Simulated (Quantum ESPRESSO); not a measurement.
**NaF (Villiaumite): modes at Γ and the response to a field**

Which modes does NaF (Villiaumite) have at the zone centre?

Program: Quantum ESPRESSO 7.5. Level of theory: DFT PBEsol, scalar-relativistic, plane waves, GBRV ultrasoft pseudopotentials. Results are calculated unless marked as measured.

## (1) Set-up

The structure is cubic, space group Fm-3m (No. 225). The conventional cell has a = 4.640 Å, b = 4.640 Å, c = 4.640 Å, α = 90.00°, β = 90.00°, γ = 90.00°. Na has 6 F at 2.32 Å nearest. Nearest to F lie 6 Na at 2.32 Å. Farther neighbours and most contacts between anions are not listed.

## (2) A probe with smearing

Before anything dear is run, a loose run with smearing shows whether this is a metal and how far the cell is from rest.

The input, probe.in:

```
&control
   calculation = 'scf'
   prefix = 'x'
   outdir = './tmp'
   pseudo_dir = './pseudo'
   tprnfor = .true.
   tstress = .true.
   verbosity = 'high'
/
&system
   ibrav = 2
   celldm(1) = 8.76832922
   nat = 2
   ntyp = 2
   ecutwfc = 55.0
   ecutrho = 440.0
   occupations = 'smearing'
   smearing = 'gaussian'
   degauss = 0.01
/
&electrons
   conv_thr = 1.0d-07
   mixing_beta = 0.7
   electron_maxstep = 100
/
ATOMIC_SPECIES
 Na     22.9898  Na.upf
 F      18.9984  F.upf
ATOMIC_POSITIONS crystal
 Na     0.000000000   0.000000000   0.000000000
 F      0.500000000   0.500000000   0.500000000
K_POINTS automatic
 6 6 6 0 0 0
```

On the command line:

```
$ OMP_NUM_THREADS=1 mpirun -n 4 pw.x -nk 4 -in probe.in > probe.out
```

The program printed:

```text
[banners, grids, parts of the stress and lines that vanish by symmetry left out]
Program PWSCF v.7.5
     bravais-lattice index     =            2
     lattice parameter (alat)  =       8.7683  a.u.
[...]
kinetic-energy cutoff     =      55.0000  Ry
     charge density cutoff     =     440.0000  Ry
     scf convergence threshold =      1.0E-07
[...]
Exchange-correlation= SLA  PW   PSX  PSC
                           (   1   4  10   8   0   0   0)
[...]
48 Sym. Ops., with inversion, found
[...]
(     0          1          0      )
                  (     0          0          1      )
[...]
(  0.0000000  1.0000000  0.0000000 )
                  (  0.0000000  0.0000000  1.0000000 )
[...]
(     1          0         -1      )
                  (     0          0         -1      )
[...]
(  0.0000000 -1.0000000  0.0000000 )
[...]
(     0          1         -1      )
                  (     0          1          0      )
[...]
( -1.0000000  0.0000000  0.0000000 )
                  (  0.0000000  1.0000000  0.0000000 )
[...]
number of k points=    16  Gaussian smearing, width (Ry)=  0.0100
[...]
End of self-consistent calculation
[...]
the Fermi energy is     4.9213 ev
!    total energy              =    -143.91566681 Ry
[...]
convergence has been achieved in   7 iterations
[...]
atom    1 type  1   force =     0.00000000    0.00000000    0.00000000
     atom    2 type  2   force =    -0.00000000    0.00000000    0.00000000
[...]
Total force =     0.000000     Total SCF correction =     0.000000
[...]
total   stress  (Ry/bohr**3)                   (kbar)     P=        2.22
[...]
XML data file, charge density, pseudopotentials, collected wavefunctions

   JOB DONE.
```

Wall time 1.9 s (4 MPI ranks of Arm Neoverse V2, shared host); 7.3 s of CPU time.

Read from the output:

```
volume per atom   : 12.49 Å³
pressure          : 0.2220 GPa
gap on the k-mesh : 6.135 eV
```

A gap of 6.1 eV opens on this mesh, so the crystal is taken as an insulator; the start stands at 0.22 GPa.

## (3) Relaxation

The relaxation runs at a cutoff a fifth above that of the response, since stress converges more slowly with the basis than frequencies do. Forces and stress are brought to rest with tight thresholds.

The input, relax.in:

```
&control
   calculation = 'vc-relax'
   prefix = 'x'
   outdir = './tmp'
   pseudo_dir = './pseudo'
   tprnfor = .true.
   tstress = .true.
   forc_conv_thr = 2.0d-05
   etot_conv_thr = 1.0d-07
   nstep = 40
/
&system
   ibrav = 2
   celldm(1) = 8.76832922
   nat = 2
   ntyp = 2
   ecutwfc = 66
   ecutrho = 528.0
   occupations = 'fixed'
   nbnd = 10
/
&electrons
   conv_thr = 1.0d-11
   mixing_beta = 0.7
   electron_maxstep = 100
/
&ions
/
&cell
   press_conv_thr = 0.2
/
ATOMIC_SPECIES
 Na     22.9898  Na.upf
 F      18.9984  F.upf
ATOMIC_POSITIONS crystal
 Na     0.000000000   0.000000000   0.000000000
 F      0.500000000   0.500000000   0.500000000
K_POINTS automatic
 8 8 8 0 0 0
```

On the command line:

```
$ OMP_NUM_THREADS=1 mpirun -n 4 pw.x -nk 4 -in relax.in > relax.out
```

The program printed:

```text
[banners, grids, parts of the stress and lines that vanish by symmetry left out]
[banner, memory and clock lines left out]
Program PWSCF v.7.5

[...]
kinetic-energy cutoff     =      66.0000  Ry
     charge density cutoff     =     528.0000  Ry
     scf convergence threshold =      1.0E-11
[...]
energy convergence thresh.=      1.0E-07
     force convergence thresh. =      2.0E-05
     press convergence thresh. =      2.0E-01
     Exchange-correlation= SLA  PW   PSX  PSC
                           (   1   4  10   8   0   0   0)
[...]
48 Sym. Ops., with inversion, found
[...]
number of k points=    29
[...]
End of self-consistent calculation
[...]
highest occupied, lowest unoccupied level (ev):     0.6759    6.8115
!    total energy              =    -143.91573947 Ry
[...]
convergence has been achieved in  10 iterations
[...]
atom    1 type  1   force =     0.00000000    0.00000000    0.00000000
     atom    2 type  2   force =     0.00000000    0.00000000   -0.00000000
     Total force =     0.000000     Total SCF correction =     0.000000
[...]
total   stress  (Ry/bohr**3)                   (kbar)     P=        1.91
[...]
number of bfgs steps    =   0
[...]
CELL_PARAMETERS (alat=  8.76832922)
[...]
ATOMIC_POSITIONS (crystal)
Na               0.0000000000        0.0000000000        0.0000000000
F                0.5000000000        0.5000000000        0.5000000000
[...]
New effective cutoffs (rho, wfc):  527.52   65.94
[...]
End of self-consistent calculation
[...]
highest occupied, lowest unoccupied level (ev):     0.6690    6.7996
!    total energy              =    -143.91574134 Ry
[...]
convergence has been achieved in   5 iterations
[...]
atom    1 type  1   force =     0.00000000    0.00000000    0.00000000
     atom    2 type  2   force =     0.00000000    0.00000000    0.00000000
     Total force =     0.000000     Total SCF correction =     0.000000
[...]
total   stress  (Ry/bohr**3)                   (kbar)     P=        1.43
[...]
number of bfgs steps    =   1
[...]
CELL_PARAMETERS (alat=  8.76832922)
[...]
ATOMIC_POSITIONS (crystal)
Na               0.0000000000        0.0000000000        0.0000000000
F                0.5000000000        0.5000000000        0.5000000000
[...]
New effective cutoffs (rho, wfc):  527.14   65.89
[...]
End of self-consistent calculation
[...]
highest occupied, lowest unoccupied level (ev):     0.6614    6.7865
!    total energy              =    -143.91574278 Ry
[...]
convergence has been achieved in   7 iterations
[...]
atom    1 type  1   force =    -0.00000000   -0.00000000    0.00000000
     atom    2 type  2   force =     0.00000000    0.00000000   -0.00000000
     Total force =     0.000000     Total SCF correction =     0.000000
[...]
total   stress  (Ry/bohr**3)                   (kbar)     P=        0.91
[...]
number of bfgs steps    =   2
[...]
CELL_PARAMETERS (alat=  8.76832922)
[...]
ATOMIC_POSITIONS (crystal)
[...]
New effective cutoffs (rho, wfc):  526.58   65.82
[...]
End of self-consistent calculation
[...]
highest occupied, lowest unoccupied level (ev):     0.6500    6.7670
!    total energy              =    -143.91574373 Ry
[...]
convergence has been achieved in   7 iterations
[...]
atom    1 type  1   force =     0.00000000    0.00000000    0.00000000
     atom    2 type  2   force =    -0.00000000   -0.00000000   -0.00000000
     Total force =     0.000000     Total SCF correction =     0.000000
[...]
total   stress  (Ry/bohr**3)                   (kbar)     P=        0.13
[...]
number of bfgs steps    =   3
[...]
CELL_PARAMETERS (alat=  8.76832922)
[...]
ATOMIC_POSITIONS (crystal)
[...]
New effective cutoffs (rho, wfc):  526.48   65.81
[...]
End of self-consistent calculation
[...]
highest occupied, lowest unoccupied level (ev):     0.6481    6.7638
!    total energy              =    -143.91574375 Ry
[...]
convergence has been achieved in   5 iterations
[...]
atom    1 type  1   force =     0.00000000    0.00000000    0.00000000
     atom    2 type  2   force =     0.00000000    0.00000000    0.00000000
     Total force =     0.000000     Total SCF correction =     0.000000
[...]
total   stress  (Ry/bohr**3)                   (kbar)     P=        0.00
[...]
bfgs converged in   5 scf cycles and   4 bfgs steps
[...]
End of BFGS Geometry Optimization
     Final enthalpy           =    -143.9157437505 Ry
     File ./tmp/x.bfgs deleted, as requested
[...]
CELL_PARAMETERS (alat=  8.76832922)
[...]
ATOMIC_POSITIONS (crystal)
Na               0.0000000000        0.0000000000       -0.0000000000
F                0.5000000000        0.5000000000        0.5000000000
[...]
Final scf calculation at the relaxed structure.
[...]
kinetic-energy cutoff     =      66.0000  Ry
     charge density cutoff     =     528.0000  Ry
     scf convergence threshold =      1.0E-13
[...]
press convergence thresh. =      2.0E-01
     Exchange-correlation= SLA  PW   PSX  PSC
                           (   1   4  10   8   0   0   0)
[...]
48 Sym. Ops., with inversion, found
[...]
number of k points=    29
[...]
End of self-consistent calculation
[...]
highest occupied, lowest unoccupied level (ev):     0.6481    6.7638
!    total energy              =    -143.91574583 Ry
[...]
convergence has been achieved in  12 iterations
[...]
atom    1 type  1   force =     0.00000000    0.00000000    0.00000000
     atom    2 type  2   force =     0.00000000    0.00000000    0.00000000
     Total force =     0.000000     Total SCF correction =     0.000000
[...]
total   stress  (Ry/bohr**3)                   (kbar)     P=       -0.01
[...]
XML data file, charge density, pseudopotentials, collected wavefunctions
```

Elapsed: 14 s, on 4 MPI ranks.

Relaxation path:

| step | energy less that of the first step (eV) | largest force (eV/Å) | pressure (GPa) | volume (Å³) |
| --- | --- | --- | --- | --- |
| 1 | 0.0000 | 0.0000 | 0.19 | 24.97 |
| 2 | 0.0000 | 0.0000 | 0.14 | 25.00 |
| 3 | 0.0000 | 0.0000 | 0.09 | 25.03 |
| 4 | -0.0001 | 0.0000 | 0.01 | 25.07 |
| 5 | -0.0001 | 0.0000 | 0.00 | 25.07 |
| 6 | -0.0001 | 0.0000 | 0.00 | 25.07 |

| conventional cell, symmetrised | before | after | change |
| --- | --- | --- | --- |
| a (Å) | 4.640 | 4.646 | +0.1 % |
| b (Å) | 4.640 | 4.646 | +0.1 % |
| c (Å) | 4.640 | 4.646 | +0.1 % |
| volume (Å³/atom) | 12.49 | 12.54 | +0.4 % |

The relaxed structure:

```
CELL_PARAMETERS angstrom
-2.32303 0.00000 2.32303
0.00000 2.32303 2.32303
-2.32303 2.32303 0.00000
ATOMIC_POSITIONS crystal
Na 0.00000 0.00000 0.00000
F 0.50000 0.50000 0.50000
```

The last row of the table of steps is pw.x's closing run on a basis chosen anew for the final cell, so its energy can jump.

Numbers from this step:

| Item | Value |
| --- | --- |
| volume per atom | 12.54 Å³ |
| pressure | -0.001 GPa |
| gap on the k-mesh | 6.116 eV |

The volume changes by +0.4 % from the cell with which this run began.

## (4) Ground state

The response is built on this ground state, so it is converged far tighter than an energy would need. With a gap, occupations are fixed, which also allows the response to an electric field.

The input, scf.in:

```
&control
   calculation = 'scf'
   prefix = 'x'
   outdir = './tmp'
   pseudo_dir = './pseudo'
   tprnfor = .true.
   tstress = .true.
/
&system
   ibrav = 2
   celldm(1) = 8.77978103
   nat = 2
   ntyp = 2
   ecutwfc = 55.0
   ecutrho = 440.0
   occupations = 'fixed'
   nbnd = 10
/
&electrons
   conv_thr = 1.0d-12
   mixing_beta = 0.7
   electron_maxstep = 100
/
ATOMIC_SPECIES
 Na     22.9898  Na.upf
 F      18.9984  F.upf
ATOMIC_POSITIONS crystal
 Na     0.000000000   0.000000000   0.000000000
 F      0.500000000   0.500000000   0.500000000
K_POINTS automatic
 8 8 8 0 0 0
```

On the command line:

```
$ OMP_NUM_THREADS=1 mpirun -n 4 pw.x -nk 4 -in scf.in > scf.out
```

The program printed:

```text
[banners, grids, parts of the stress and lines that vanish by symmetry left out]
[banner, memory and clock lines left out]
Program PWSCF v.7.5

[...]
kinetic-energy cutoff     =      55.0000  Ry
     charge density cutoff     =     440.0000  Ry
     scf convergence threshold =      1.0E-12
[...]
Exchange-correlation= SLA  PW   PSX  PSC
                           (   1   4  10   8   0   0   0)
[...]
48 Sym. Ops., with inversion, found
[...]
number of k points=    29
[...]
End of self-consistent calculation
[...]
highest occupied, lowest unoccupied level (ev):     0.6481    6.7636
!    total energy              =    -143.91567353 Ry
[...]
convergence has been achieved in  11 iterations
[...]
atom    1 type  1   force =     0.00000000    0.00000000   -0.00000000
     atom    2 type  2   force =     0.00000000   -0.00000000    0.00000000
     Total force =     0.000000     Total SCF correction =     0.000000
[...]
total   stress  (Ry/bohr**3)                   (kbar)     P=        0.22
[...]
XML data file, charge density, pseudopotentials, collected wavefunctions
```

Run time: 2.9 s. Hardware: 4 MPI ranks.

Read from the output:

```yaml
pressure: 0.02200 GPa
gap_on_the_k_mesh: 6.115 eV
```

The cell stands at 0.022 GPa, close enough for phonons.

(Continued in part 2 of 5.)

[Host names and launcher messages were left out of these logs when they were recorded.]

[Logs are printed without paths, hosts, clocks, repeated set-up lines and the standing remarks that a program may print on its own settings, such as how far it seeks lower states.]

[Hosts, paths, dates, database ids (printed as entryN), source tags and the programs' standing remarks are cut or masked in the printed files.]
